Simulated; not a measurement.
**Relaxing titanium (simple cubic)**

All numbers below come from DFT, PBEsol, plane waves (420 eV) with PAW, scalar-relativistic. (PAW data from PBE, frozen cores regenerated.)

k-point mesh 12×12×12, Fermi-Dirac smearing 0.1 eV, no spin polarisation. Cell and atoms relax.

Starting structure:

```cif
data_structure
_symmetry_space_group_name_H-M 'P 1'
_symmetry_Int_Tables_number 1
_cell_length_a 2.6717
_cell_length_b 2.6717
_cell_length_c 2.6717
_cell_angle_alpha 90.000
_cell_angle_beta 90.000
_cell_angle_gamma 90.000
_cell_volume 19.07
loop_
_atom_site_label
_atom_site_type_symbol
_atom_site_fract_x
_atom_site_fract_y
_atom_site_fract_z
_atom_site_occupancy
Ti1 Ti 0.00000 0.00000 0.00000 1
```

Question: What cell does the relaxation end in?

Answer: Pm-3m with a = 2.600 Å; 17.57 Å³ per atom against 19.07 at the start (-7.9 %).

Question: How much energy does the relaxation gain?

Answer: 29.6 meV per atom.

Timing: the PBEsol relaxation behind this needed 1.8 s on 2 threads of Arm Neoverse V2. The host was shared, and the program was a development build.
